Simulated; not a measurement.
# YbTl3, a cell with some sites substituted

```
Yb Tl
1.0
     4.91972   -0.00397   -0.00063
    -0.00397    4.92016    0.00648
    -0.00063    0.00648    4.91839
Yb Tl
1 3
Direct
  0.00985 0.96882 0.01095
  0.98380 0.50466 0.47282
  0.48945 0.98335 0.50144
  0.48968 0.47151 0.99313
```

Method: PBE, no spin polarisation; PAW, plane waves to 420 eV, 4×4×4 (shifted by 0.5, 0, 0.5 steps) mesh, fermi-dirac occupations (width 0.1 eV), atoms fixed.

Problem. What happens at the Fermi level?

Solution. It is a metal, with about 4.5 states/eV a cell as the mean within 0.25 eV of the Fermi level, mostly Tl p (44 %), Yb f (25 %) and Yb d (21 %).

Problem. Give the Bader charges.

Solution. Bader charges in e: Yb +1.23, Tl -0.41. In the mean Yb gives up most and Tl takes most.

Problem. Is the cell too large or too small?

Solution. The pressure is -0.9 GPa (compression positive), so with the atoms held at these fractions the cell would first shrink. The principal stresses -1.4, -1.2, 0.0 GPa differ, so its shape would change too.

Problem. Describe some of the short contacts.

Solution. Yb–Tl at 3.22 Å: least valence density 0.14 e/Å³ and ELF 0.15 there. Tl–Tl at 3.39 Å: least valence density 0.13 e/Å³ and ELF 0.19 there. Both are smooth PAW fields, read partly inside the augmentation spheres.

Problem. Which atom feels the largest force, and which way?

Solution. The largest is on Tl2: 0.42 eV/Å, components (0.01, -0.29, 0.30). It makes 176° with the line to a nearest neighbour, Yb1 at 3.22 Å, pointing away from it.

Origin: a cell with some sites substituted, so it need not be a known compound. Caveats: no spin polarisation, so a magnetic state may lie lower; the k mesh is coarse if the cell is a metal; f levels without a U or exact exchange are poorly placed.

Cost: the run behind this (4 atoms in its input) needed 29 s of wall time on 2 threads (processor not recorded). The program was a development build.
